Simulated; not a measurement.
The calculation used DFT PBE, scalar-relativistic, plane waves, PAW. All cells share a 420 eV cutoff and Γ-centred k meshes spaced about 0.3 Å⁻¹ or finer (0.25 for metals, 2π included). No spin polarisation.

These are static total energies at zero pressure.

Compare these two cells of AlGa₃N₂, each relaxed at this level.

A. Space group P3m1 (No. 156), trigonal, a = 3.220 Å, c = 9.357 Å. Al has 4 N at 1.89–1.95 Å; Ga on its first site has 3 N at 1.99 Å and 1 Ga at 2.50 Å; around Ga on its second site lie 1 N at 1.97 Å and 3 Ga at 2.53 Å; Ga on its third site is surrounded by 4 Ga at 2.50–2.53 Å; around N on its first site lie 1 Al at 1.89 Å and 3 Ga at 1.99 Å; 1 more site not described.

B. Space group Pm (No. 6), monoclinic, a = 4.816 Å, b = 3.214 Å, c = 5.839 Å, β = 90.1°. Al is surrounded by 1 N at 1.92 Å and 1 Ga at 2.59 Å; around Ga on its first site lie 3 N at 1.91–1.95 Å and 1 Ga at 2.62 Å; Ga on its second site is surrounded by 3 N at 1.96 Å and 1 Al at 2.59 Å; Ga on its third site is surrounded by 1 N at 2.03 Å and 1 Ga at 2.62 Å; around N on its first site lie 1 Al at 1.92 Å and 3 Ga at 1.95–1.96 Å; 1 more site not described.

**Question.** Which would you expect to be lower, and how large is the difference?

**Answer.** A is lower, by 0.39 eV/atom. A has space group P3m1 (No. 156), 14.0 Å³/atom and no gap on its mesh; B has space group Pm (No. 6), 15.1 Å³/atom and no gap. Counting N atoms around Al and Ga (those within 1.25 times the shortest such distance or 1.15 times the sum of covalent radii; a plus sign parts nearer from farther groups; the shortest distance is added where it is long for a bond; a slash parts the counts of unlike sites), A has Al 4, Ga 1/3/3+3 from 3.7 Å and B has Al 1, Ga 1/3. The denser one is the lower, and pressure would at first widen the difference. Both come from trial cells of a structure search.

Trial moments fell under 0.15 μB along the way in P3m1 and Pm; another start might hold them. A has imaginary phonons (to 87i cm⁻¹), so it is a saddle point at this level. Other cells relaxed within their symmetry can be saddle points.

Wall times, where recorded: PBE single point (4 runs, 6 atoms), 15 to 67 s each on one thread; PBE cell relaxation (2 runs, 6 atoms), 2.1 to 12 min each on one thread; PBE phonon run, 18 min on 3 threads. They ran on Intel Xeon at 2.7 GHz. Launch command of the longest: `dft run input.yaml --threads 3 --pin off --max-ram 7680MiB --backend cpu --events-out ev --progress --plain --runs-dir out`. The times give a sense of scale, and aren't a controlled comparison. The hosts were shared, so the times are rough. The program was a development build.
